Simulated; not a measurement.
**From the elastic tensor of ScS to moduli and sound speeds**

All numbers below come from DFT PBE, scalar-relativistic, plane waves, PAW. Cutoff 420 eV, 18×18×18 k-points (Γ-centred), Fermi-Dirac smearing of 0.15 eV. No spin polarisation.

Space group Fm-3m (No. 225), cubic, a = 5.222 Å. Sc has 6 S at 2.61 Å; around S lie 6 Sc at 2.61 Å.

It comes from a database structure that was distorted and then relaxed. In a metal, frequencies and elastic constants depend on the k mesh and the smearing, soft modes and shear constants most.

Relaxed-ion constants (GPa, on the Cartesian axes of the calculation):
```
232.8  30.8  30.8   0.0   0.0   0.0
 30.8 232.8  30.8   0.0   0.0   0.0
 30.8  30.8 232.8   0.0   0.0   0.0
  0.0   0.0   0.0  34.8   0.0   0.0
  0.0   0.0   0.0   0.0  34.8   0.0
  0.0   0.0   0.0   0.0   0.0  34.8
```

Density 3.593 g/cm³; 2 atoms in 35.60 Å³.

```json
{
  "Bulk modulus, Voigt / Reuss / Hill": "98.1 / 98.1 / 98.1 GPa",
  "Shear modulus, Voigt / Reuss / Hill": "61.3 / 47.2 / 54.3 GPa",
  "Young's modulus": "137 GPa",
  "Poisson ratio": "0.267",
  "Pugh ratio B/G": "1.81 (over 1.75, the rule of thumb for ductile)",
  "Universal anisotropy index": "1.49",
  "Longitudinal and transverse sound speeds": "6889 and 3886 m/s",
  "Debye temperature from the mean sound speed": "493 K"
}
```

Cost: the PBE elastic-constant run behind this (2 atoms in its input) took 4.9 min on one thread of Intel Xeon at 2.5 GHz (Skylake/Cascade Lake), with a peak memory of 0.7 GiB. Command: `dft run input.yaml --threads 1 --pin off --max-ram 2560MiB --backend cpu --events-out ev --progress --plain --runs-dir out`. The host was shared, so the time is rough. The program was a development build.
